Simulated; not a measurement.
# Two states of FeCuSO

```
Cu S Fe O
1.0
     3.68313   -0.06865   -0.00130
    -0.06865    3.87970    0.02193
    -0.00295    0.04960    8.49531
Cu S Fe O
2 2 2 2
Direct
  0.75040 0.26012 0.50026
  0.25315 0.73501 0.50141
  0.23523 0.25664 0.34979
  0.74945 0.75721 0.65555
  0.25269 0.74304 0.99641
  0.76433 0.25356 0.99402
  0.25140 0.25760 0.93192
  0.75972 0.75616 0.07297
```

Level: PBE, with U_eff = 2.85 eV on Cu d, U_eff = 6.68 eV on Fe d (atomic projectors); 420 eV; 5×5×2 (shifted by 0.5, 0.5, 0.5 steps) mesh; cold occupations (width 0.0686 eV); the program, fixed geometry.

State A: Fe5 down, Fe6 up (collinear spin). State B: Fe5 down, Fe6 down (collinear spin).

Q: Compare the two self-consistent states.

A: State A is lower by 31.3 meV an atom at zero smearing.

```
state  free energy (meV/atom)  largest moment in a small sphere (μB)  net moment (μB/cell)  gap on mesh (eV)  pressure (GPa)  largest force (eV/Å)
    A                     0.0                                   3.28                  0.37             metal            11.1                  1.33
    B                    31.3                                   3.33                  8.37             metal            12.5                  1.42
```

Origin: a strained cell with displaced atoms, so it need not be a known compound. Caveats: another magnetic order, which this cell may not hold, can open a gap; the k mesh is coarse if the cell is a metal; atoms or cell far from equilibrium.

Of two timed runs behind this (inputs of 8 atoms), the shorter took 69 s of wall time and the longer 2.2 min, on one thread (processor not recorded). The program was a development build.
